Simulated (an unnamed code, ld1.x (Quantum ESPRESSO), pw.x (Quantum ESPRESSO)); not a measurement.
# scandium: does the PAW potential hold in the solid?

```json
{
 "Element": "scandium",
 "Generator": "ld1.x (Quantum ESPRESSO) 7.5",
 "Type": "PAW",
 "Functional": "PBE",
 "Relativity": "scalar-relativistic",
 "Frozen core": "[Ne]",
 "Valence charge": "11",
 "Reference configuration": "3s2 3p6 3d1 4s2 4p0",
 "Partial waves": "3s (bound): rcut 1.60, rcutus 1.85 bohr; 4s (bound): rcut 1.60, rcutus 1.85 bohr; 3p (bound): rcut 1.95, rcutus 2.45 bohr; 4p (bound, empty): rcut 1.95, rcutus 2.45 bohr; 3d (bound): rcut 2.05, rcutus 2.50 bohr; 3d channel at 4.1 Ry: rcut 2.05, rcutus 2.50 bohr",
 "Local potential": "all-electron potential smoothed inside 2.35 bohr (lloc = -2)",
 "Core correction": "Bessel-smoothed model core inside 1.30 bohr",
 "Augmentation charge": "BESSEL, radius 1.75 bohr"
}
```

Crystal test: bcc Sc in pw.x 7.5, no spin, 13³ k-points, Fermi–Dirac smearing 0.01 Ry, cutoffs 40/320 Ry. The lattice is a test structure that the element need not adopt, and mesh and smearing are coarse.

pw.x input:

```
&control
  calculation='scf', prefix='x', pseudo_dir='./', outdir='./tmp', tstress=.true., disk_io='low'
/
&system
  ibrav=0, nat=1, ntyp=1, ecutwfc=40, ecutrho=320, nbnd=13,
  occupations='smearing', smearing='fd', degauss=0.01
/
&electrons
  conv_thr=1e-09, mixing_beta=0.4, electron_maxstep=70
/
ATOMIC_SPECIES
Sc 1.0 Sc.UPF
CELL_PARAMETERS angstrom
  -1.84233498 1.84233498 1.84233498
  1.84233498 -1.84233498 1.84233498
  1.84233498 1.84233498 -1.84233498
ATOMIC_POSITIONS crystal
Sc 0.0000 0.0000 0.0000
K_POINTS automatic
13 13 13 0 0 0
```

```bash
pw.x < Sc.scf.in > Sc.scf.out
```

**Question.** How does the run end?

**Answer.** It converges; the pressure is 3.56 GPa against 0.01 GPa from all-electron LAPW. This is a poor potential for the solid. Atomic configuration tests: test run stopped at test 2 of 7 (negative rho). The log shows:

```
     charge density cutoff     =     320.0000  Ry
     scf convergence threshold =      1.0E-09
     Exchange-correlation= SLA  PW   PBX  PBC
     number of k points=    84  Fermi-Dirac smearing, width (Ry)=  0.0100
     iteration #  1     ecut=    40.00 Ry     beta= 0.40
     total energy              =    -156.94195297 Ry
     estimated scf accuracy    <       0.03722779 Ry
     iteration #  2     ecut=    40.00 Ry     beta= 0.40
     total energy              =    -156.94264020 Ry
     estimated scf accuracy    <       0.00806807 Ry
     iteration #  3     ecut=    40.00 Ry     beta= 0.40
     total energy              =    -156.94306038 Ry
     estimated scf accuracy    <       0.00029254 Ry
     iteration #  4     ecut=    40.00 Ry     beta= 0.40
     total energy              =    -156.94326240 Ry
     estimated scf accuracy    <       0.00001813 Ry
     [... 14 iterations left out ...]
     iteration # 19     ecut=    40.00 Ry     beta= 0.40
     total energy              =    -156.94327829 Ry
     estimated scf accuracy    <       0.00000003 Ry
     iteration # 20     ecut=    40.00 Ry     beta= 0.40
     total energy              =    -156.94327828 Ry
     estimated scf accuracy    <       0.00000010 Ry
     iteration # 21     ecut=    40.00 Ry     beta= 0.40
     total energy              =    -156.94327827 Ry
     estimated scf accuracy    <       0.00000001 Ry
     iteration # 22     ecut=    40.00 Ry     beta= 0.40
     the Fermi energy is     8.9717 ev
!    total energy              =    -156.94327828 Ry
     estimated scf accuracy    <          7.1E-10 Ry
     smearing contrib. (-TS)   =      -0.01030103 Ry
     The total energy is F=E-TS. E is the sum of the following terms:
     one-electron contribution =     -36.95218063 Ry
     hartree contribution      =      24.31734059 Ry
     xc contribution           =     -12.74768591 Ry
     ewald contribution        =     -63.24086844 Ry
     one-center paw contrib.   =     -68.30958285 Ry
     convergence has been achieved in  22 iterations
          total   stress  (Ry/bohr**3)                   (kbar)     P=       35.61
```

One of the runs behind this took 1.7 s (wall time) on one thread of Arm Neoverse V1. The host was shared with other jobs.
